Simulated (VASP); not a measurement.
# VASP 6.6.1 run: AlAs

INCAR

```
IVDW = 21
LWAVE = .FALSE.
ENCUT = 520
LASPH = .TRUE.
ISIF = 2
NELM = 88
LREAL = .FALSE.
PREC = Accurate
NSW = 0
GGA = PE
SIGMA = 0.02
NBANDS = 11
LCHARG = .FALSE.
EDIFF = 1E-7
ISMEAR = -1
IBRION = -1
```

KPOINTS

```
KPOINTS created by Atomic Simulation Environment
0
Gamma
8 8 8
0 0 0
```

POSCAR

```
Al As
 1.0000000000000000
     0.0000000000000000    2.8957031304999998    2.7837825604000002
     2.8957031304999998    0.0000000000000000    2.7837825604000002
     2.8957031304999998    2.8957031304999998    0.0000000000000000
 Al  As
   1   1
Cartesian
  0.0000000000000000  0.0000000000000000  0.0000000000000000
  1.4478515652499997  1.4478515652499997  1.3918912801999999
```

The recommended PBE PAW datasets give the neutral cell 8 valence electrons.

Command

```
mpirun -np 1 vasp_std
```

OSZICAR

```
N       E                     dE             d eps       ncg     rms          rms(c)
DAV:   1     0.142796231990E+02    0.14280E+02   -0.29207E+03  1298   0.540E+02
DAV:   2    -0.851379722726E+01   -0.22793E+02   -0.21689E+02  1615   0.857E+01
DAV:   3    -0.958696225355E+01   -0.10732E+01   -0.10710E+01  1603   0.187E+01
DAV:   4    -0.959611946098E+01   -0.91572E-02   -0.91567E-02  1534   0.207E+00
DAV:   5    -0.959630064791E+01   -0.18119E-03   -0.18119E-03  1648   0.283E-01    0.314E+00
DAV:   6    -0.940949938797E+01    0.18680E+00   -0.34330E-01  1412   0.209E+00    0.181E+00
DAV:   7    -0.937864513398E+01    0.30854E-01   -0.16323E-01  1481   0.157E+00    0.673E-01
DAV:   8    -0.937922522263E+01   -0.58009E-03   -0.11196E-02  1463   0.489E-01    0.111E-01
DAV:   9    -0.937933063904E+01   -0.10542E-03   -0.43046E-04  1559   0.117E-01    0.623E-02
DAV:  10    -0.937947110212E+01   -0.14046E-03   -0.19171E-04  1467   0.736E-02    0.737E-03
DAV:  11    -0.937947458602E+01   -0.34839E-05   -0.21213E-05  1574   0.193E-02    0.562E-03
DAV:  12    -0.937947461428E+01   -0.28264E-07   -0.20541E-06  1501   0.702E-03    0.181E-03
DAV:  13    -0.937947481780E+01   -0.20352E-06   -0.18154E-07  1574   0.226E-03    0.141E-03
DAV:  14    -0.937947480280E+01    0.14999E-07   -0.28511E-08   818   0.753E-04
   1 F= -.97539675E+01 E0= -.97539675E+01  d E =-.844535E-12
```

From OUTCAR

```
k-points           NKPTS =     59   k-points in BZ     NKDIM =     59   number of bands    NBANDS=     11

   NELECT =       8.0000    total number of electrons

   dimension x,y,z NGX =    30 NGY =   30 NGZ =   30
   dimension x,y,z NGXF=    60 NGYF=   60 NGZF=   60

  energy-cutoff  :      520.00
  volume of cell :       46.68
      direct lattice vectors                 reciprocal lattice vectors
     0.000000000  2.895703130  2.783782560    -0.172669634  0.172669634  0.179611729
     2.895703130  0.000000000  2.783782560     0.172669634 -0.172669634  0.179611729
     2.895703130  2.895703130  0.000000000     0.172669634  0.172669634 -0.179611729

 k-points in reciprocal lattice and weights: KPOINTS created by Atomic Simulation Env
   0.00000000  0.00000000  0.00000000       0.002
   0.12500000 -0.00000000  0.00000000       0.016
   0.25000000 -0.00000000  0.00000000       0.016
   0.37500000 -0.00000000  0.00000000       0.016
   0.50000000 -0.00000000  0.00000000       0.008
   0.12500000  0.12500000  0.00000000       0.004
   0.25000000  0.12500000  0.00000000       0.016
   0.37500000  0.12500000  0.00000000       0.016
   ...

 E-fermi :   4.1972

 k-point     1 :       0.0000    0.0000    0.0000
  band No.  band energies     occupation
      1      -8.0560      2.00000
      2       3.5892      2.00000
      3       3.5892      2.00000
      4       3.7680      2.00000
      5       5.4682      0.00000
      6       7.8474      0.00000
      7       7.9143      0.00000
      8       7.9143      0.00000
      9      12.2572      0.00000
     10      12.3624      0.00000
     11      12.9185      0.00000

 k-point     2 :       0.1250   -0.0000    0.0000
  band No.  band energies     occupation
      1      -7.9087      2.00000
      2       2.2208      2.00000
      3       3.4152      2.00000
      4       3.5711      2.00000
      5       6.2610      0.00000
      6       8.0888      0.00000
      7       8.1771      0.00000
      8       8.3137      0.00000
      9      11.7609      0.00000
     10      12.2355      0.00000
     11      13.0935      0.00000

 k-point     3 :       0.2500   -0.0000    0.0000
  band No.  band energies     occupation
      1      -7.5009      2.00000
      2       0.3135      2.00000
      3       3.0713      2.00000
      4       3.2929      2.00000
      5       6.1267      0.00000
      6       8.4369      0.00000
      7       8.5651      0.00000
      8       9.9366      0.00000
      9      11.8430      0.00000
     10      11.9552      0.00000
     11      13.0257      0.00000

 k-point     4 :       0.3750   -0.0000    0.0000
  band No.  band energies     occupation
      1      -6.9772      2.00000
      2      -1.1852      2.00000
      3       2.7952      2.00000
      4       3.0720      2.00000
      5       5.7844      0.00000
      6       8.2760      0.00000
      7       8.5760      0.00000
      8      11.2733      0.00000
      9      12.8936      0.00000
     10      13.2630      0.00000
     11      13.3992      0.00000

 k-point     5 :       0.5000   -0.0000    0.0000
  band No.  band energies     occupation
      1      -6.7001      2.00000
      2      -1.7962      2.00000
      3       2.6945      2.00000
      4       2.9920      2.00000
      5       5.6530      0.00000
      6       8.1561      0.00000
      7       8.4950      0.00000
      8      11.3568      0.00000
      9      14.4232      0.00000
     10      15.0619      0.00000
     11      15.2581      0.00000

 ...

  Total      -0.63992    -0.63992    -0.02615     0.00000     0.00000     0.00000
  in kB     -21.96145   -21.96145    -0.89748     0.00000     0.00000     0.00000
  external pressure =      -14.94 kB  Pullay stress =        0.00 kB

 POSITION                                       TOTAL-FORCE (eV/Angst)
 -----------------------------------------------------------------------------------
      0.00000      0.00000      0.00000        -0.000000     -0.000000      0.000000
      1.44785      1.44785      1.39189         0.000000      0.000000      0.000000
 -----------------------------------------------------------------------------------
    total drift:                               -0.000000     -0.000000     -0.000000

  FREE ENERGIE OF THE ION-ELECTRON SYSTEM (eV)
  ---------------------------------------------------
  free  energy   TOTEN  =        -9.7539675217 eV

  energy  without entropy=       -9.7539675217  energy(sigma->0) =       -9.75396752
```

It converged. Results: gap between bands v and c on the k mesh 1.25 eV; least direct gap on the k mesh 1.70 eV; pressure -1.5 GPa. Band v is the last that the valence electrons fill when counted band by band, and c is the next.

On sound settings PBE gives a gap of 1.25 eV on its mesh and a pressure of 0.6 GPa for the intended cell.

The run took about 66 s on one core of a shared host (Intel Xeon Platinum 8488C) and held 0.19 GiB at most.
